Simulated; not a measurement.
A plane-wave run on LaN

The input, for the program (plane waves, PAW):

```yaml
crystal:
  lattice:
    - [7.854275, 0.0, 0.0]
    - [0.0, 3.739685, 0.0]
    - [0.0, 0.0, 5.642331]
  atoms:
    - { symbol: La, position: [0.1801, 0.25, 0.1136] }
    - { symbol: La, position: [0.3199, 0.75, 0.6136] }
    - { symbol: La, position: [0.6801, 0.25, 0.3864] }
    - { symbol: La, position: [0.8199, 0.75, 0.8864] }
    - { symbol: "N", position: [0.0303, 0.25, 0.6087] }
    - { symbol: "N", position: [0.4697, 0.75, 0.1087] }
    - { symbol: "N", position: [0.5303, 0.25, 0.8913] }
    - { symbol: "N", position: [0.9697, 0.75, 0.3913] }
  symmetry: { tolerance: 0.0003 }
kpoints:
  mp_grid: { grid: [5, 9, 6], shift: [0, 0, 0] }
  band_path:
    path:
      - [0.0, 0.0, 0.0]
      - [0.5, 0.0, 0.0]
      - [0.5, 0.5, 0.0]
      - [0.0, 0.5, 0.0]
      - [0.0, 0.0, 0.0]
      - [0.0, 0.0, 0.5]
      - [0.5, 0.0, 0.5]
      - [0.5, 0.5, 0.5]
      - [0.0, 0.5, 0.5]
      - [0.0, 0.0, 0.5]
      - [0.5, 0.0, 0.0]
    npoints: 6
magnetization:
  spin_polarized: false
scf:
  occupations: { method: gaussian, width: 0.0531 }
  lower_state_search: "off"
  max_iter: 200
hamiltonian:
  pseudopotentials: { kind: paw }
  xc: pbe
basis:
  ecutwfc: 420
  fft_grid_basis: typed
output:
  forces: true
  stress: true
  eigenvalues: true
  bader: true
  populations: true
  elf: true
  write_potential: true
  volumetric_format: npy
  dos:
    e_range: [-12, 8]
    de: 0.05
    projected: { site_lists: { La: [La], "N": ["N"] } }
checkpoint:
  read: saved_state
```

The saved state is an earlier solution for the same cell, perhaps on another mesh. 

Output (shortened):

```
La: projections on atomic orbitals take those of the free atom [Kr 4d10] 4f0 5s2 5p6 5d1 6s2, of charge +0.00 (hamiltonian.pseudopotentials.projection_atoms); the dataset's partial waves leave at most 1.9e-5 of an orbital's norm unspanned inside its sphere
Pseudopotentials: kind: paw
Pseudopotential: La, paw, valence charge 11, recommended cutoff 420 eV (normal), La.paw
Pseudopotential: N, paw, valence charge 5, recommended cutoff 420 eV (normal), N.paw
Functional definition: PBE
  exchange = pbe_x(kappa = kappa, mu = beta*pi^2/3)
  correlation = pbe_c(beta = beta)
Crystal: 8 atoms, lattice volume = 165.729 Å³
Basis set: ecut = 420 eV, 3241 PW (Γ), exchange–correlation on 108×50×80 points (8 copies of the dense FFT grid, shifted against one another)
Bands: 40, of which v1, the nominal top of the filled ones, is band 32 counted from 1 (31 counted from 0)
Symmetry: 8 space group operations
Space group: Pnma (ITA 62), of the structure as read, at distance tolerance 1.6e-3 Å
k-points: 60 of 270
Initial density: read from a saved state, or passed on in memory by an earlier SCF of this step, an earlier step, the calling program or the single point that the run made first
Functional: x = pbe(κ = 0.804, μ = 0.2195), c = pbe(β = 0.0667)
Free energy (F): -26534.5644 eV
Harris-Foulkes:  -26534.5644 eV  (|F-HF|=2.40e-10)
Internal energy: -26534.5561 eV  (E = F + TS)
E sigma→0 (E₀):  -26534.5603 eV
Entropy (-TS):   -0.0083 eV (-1.038 meV/atom)
Fermi energy:    11.3564 eV
--- Forces (eV/Å), atoms counted from 1 ---
  atom   1  La     0.4902     0.0000     0.9451
  atom   2  La    -0.4902     0.0000     0.9451
  atom   3  La     0.4902     0.0000    -0.9451
  atom   4  La    -0.4902     0.0000    -0.9451
  atom   5  N      0.7835     0.0000     1.1704
  atom   6  N     -0.7835     0.0000     1.1704
  atom   7  N      0.7835     0.0000    -1.1704
  atom   8  N     -0.7835     0.0000    -1.1704
--- Stress (GPa, compression-positive) ---
      -24.5581       0.0000       0.0000
        0.0000      -1.4362       0.0000
        0.0000       0.0000     -13.1469
  P = ⅓ Tr σ = -13.0471 GPa (-130.471 kbar)
--- Löwdin populations: 8 sites ---
  site symbol       q [e]
     0     La     10.5052
     1     La     10.5052
     2     La     10.5052
     3     La     10.5052
     4      N      5.4590
     5      N      5.4590
     6      N      5.4590
     7      N      5.4590
  spilling = 0.0022 (of n_electrons = 64.0000)
--- Bader charges: 8 sites ---
  site symbol  charge [e]  shift [e]
     0     La      1.1667     0.0000
     1     La      1.1667     0.0000
     2     La      1.1667     0.0000
     3     La      1.1667     0.0000
     4      N     -1.1667     0.0000
     5      N     -1.1667     0.0000
     6      N     -1.1667     0.0000
     7      N     -1.1667     0.0000
```

Absolute energies hang on the potentials; compare differences alone.

Origin: a known structure type with other elements, at an estimated volume, so it need not be a known compound. Caveats: many states at the Fermi level without spin polarisation, so a magnetic state may lie lower; f levels without a U or exact exchange are poorly placed.

The run behind this (8 atoms in its input) took 87 s of wall time on one thread (processor not recorded). The program was a development build.
